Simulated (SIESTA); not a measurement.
The system is NaHg.

```xyz
2
Lattice="3.9429 0.0000 0.0000 0.0000 3.9429 0.0000 0.0000 0.0000 3.6126" Properties=species:S:1:pos:R:3 pbc="T T T"
Na    0.0000    0.0000    0.0000
Hg    1.9714    1.9714    0.0000
```

The cell was built by a generator and needn't be a form met in nature.

- Program: SIESTA 5.4.2
- Task: relaxation of cell and atoms
- Functional: PBE
- Potentials or basis: PseudoDojo 0.4 standard (PBE files)
- Basis: SZP (energy shift 0.002 Ry; radii capped at 9.5 bohr)
- Grid cutoff: 800 Ry
- Energy shift: 0.002 Ry
- k mesh: 5 × 5 × 5
- Occupations: fermi-dirac, width 0.05 eV
- Spin: no spin polarisation

At the start: pressure -2.2 GPa; volume 28.08 Å³/atom.

Q: Where does the relaxation end?

A: Over 16 steps the energy falls by 171.8 meV/atom and the volume is 22.25 Å³/atom (-20.8 %); space group P4/mmm (No. 123, to 0.05 Å).

The path:
| step | energy change (eV) | largest force (eV/Å) | pressure (GPa) | volume (Å³) |
| --- | --- | --- | --- | --- |
| 1 | 0.0000 | 0.0000 | -2.16 | 56.16 |
| 2 | -0.0154 | 0.0000 | -2.11 | 55.71 |
| 3 | -0.1784 | 0.0000 | -0.76 | 49.92 |
| 4 | -0.2513 | 0.0000 | 1.05 | 44.88 |
| 5 | -0.2487 | 0.0000 | 7.69 | 40.34 |
| 6 | -0.2859 | 0.0000 | 1.72 | 43.58 |
| 7 | -0.3037 | 0.0000 | 3.06 | 42.58 |
| 8 | -0.3048 | 0.0000 | 3.56 | 42.24 |
| 9 | -0.3049 | 0.0000 | 3.53 | 42.25 |
| 10 | -0.3078 | 0.0000 | 2.98 | 42.62 |
| 11 | -0.3125 | 0.0000 | 2.11 | 43.15 |
| 12 | -0.3208 | 0.0000 | 1.00 | 43.84 |
| 13 | -0.3338 | 0.0000 | -0.16 | 44.64 |
| 14 | -0.3418 | 0.0000 | -0.57 | 44.91 |
| 15 | -0.3434 | 0.0000 | -0.25 | 44.67 |
| 16 | -0.3435 | 0.0000 | -0.01 | 44.50 |

Final structure:
```xyz
2
Lattice="4.0134 0.0000 0.0000 0.0000 4.0134 0.0000 0.0000 0.0000 2.7629" Properties=species:S:1:pos:R:3 pbc="T T T"
Na    0.0000    0.0000    0.0000
Hg    2.0067    2.0067    0.0000
```

Caveat: short orbitals over semicore shells can move pressures by several GPa; the volume moved by over 15 %; the basis of atomic orbitals isn't converged, which shifts pressures, moduli and gaps.

The PBE cell relaxation behind this (2 atoms in its input) took 4.8 min of wall time on one thread of Arm Neoverse V1. The host was shared with other jobs.
